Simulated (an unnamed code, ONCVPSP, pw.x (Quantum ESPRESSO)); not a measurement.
**Equation-of-state test of one ONCV potential (silicon (Si))**

silicon (Si), optimised norm-conserving Vanderbilt (ONCV), made with ONCVPSP 4.0.1.1 (patched build) (PBEsol, scalar-relativistic). Core [Ne], reference 3s1.75 3p2.25. Waves: 3s: rc 1.80 bohr, ncon 4, nbas 8, qcut 4.6 1/bohr, 1 projector; 3p: rc 3.08 bohr, ncon 4, nbas 9, qcut 3.1 1/bohr, 3 projectors, debl 0.9 Ha; d scattering state at 0.19 Ha: rc 2.15 bohr, ncon 3, nbas 8, qcut 4.5 1/bohr, 2 projectors, debl 3.1 Ha. Local part: polynomial inside 1.40 bohr (lpopt 3, dvloc0 4 Ha). Core correction: Teter function fitted to the true core (icmod 2), fcfact 0.2.

Atomic tests: cutoffs needed: 8.0 Ha and 10 Ha (the cutoffs (Ha) at which the residual kinetic energy of the hardest occupied pseudo-wave falls to 1 and 0.1 mHa per electron) The cutoffs count occupied waves only; projector 2 of the d channel, the hardest unoccupied one, needs 68 Ha at the loose tolerance.; ghost test: ghosts flagged at negative energy: p at -399.7 eV; no localised positive-energy state flagged; a true bound ghost makes a file unfit for plane-wave use; largest excitation error: +44 meV (all-electron minus pseudo) for 3s1 3p0, out of 4 test configurations.

Crystal test: diamond Si in pw.x 7.5, no spin, 9³ k-points, Fermi–Dirac smearing 0.01 Ry, cutoffs 50/200 Ry. The reference is all-electron LAPW (unnamed code) with the same functional, mesh and smearing; V0 and B0 come from Birch–Murnaghan fits to the pressures at five volumes. Errors are pseudo minus all-electron; Δ is the rms difference of the E(V) curves that follow from these fits, minima aligned, over ±6 % about the mean V0. Mesh and smearing are coarse, so the numbers serve the comparison and aren't converged zero-temperature values; the lattice is a test structure that the element need not adopt.

All-electron: a0 = 5.432 Å (V0 = 20.04 Å³/atom), B0 = 93.4 GPa.

Problem. How far does the potential miss the all-electron equation of state?

Solution. converged, but broken (pressure over 100 GPa off). The pressure does not cross zero within the volumes sampled, so no fit is given. The largest radius (3.08 bohr) exceeds half the bond length (2.22 bohr), so the spheres overlap, which is one possible source of error among others. The pseudo pressure rises with volume over part of the range, a mechanical instability. Note: ghosts flagged at negative energy: p at -399.7 eV; no localised positive-energy state flagged. A true bound ghost makes a file unfit for plane-wave use. A pressure error of this size marks a broken potential; the numbers have no physical meaning.

| V (Å³/atom) | P all-electron (GPa) | P pseudo (GPa) |
| --- | --- | --- |
| 19.005 | 5.52 | -881.10 |
| 19.505 | 2.66 | -882.76 |
| 20.005 | 0.14 | -868.87 |
| 20.505 | -2.06 | -844.20 |
| 21.005 | -4.00 | -815.46 |

Problem. At the middle volume, how do free energy and pressure move when the wave cutoff is lowered (ecutrho kept at four times it)?

Solution.

| cutoff (Ry) | shift of F (meV/atom) | shift of P (GPa) |
| --- | --- | --- |
| 22 | +1153521.5 | -16146.80 |
| 30 | +231266.4 | -9800.13 |
| 40 | +10626.4 | +560.01 |

The run at the middle volume (35 k-points, 7 iterations) took about 5.9 s on one core of a shared host (Intel(R) Xeon(R) 6975P-C, 192 threads, 1512 GiB, load 46).
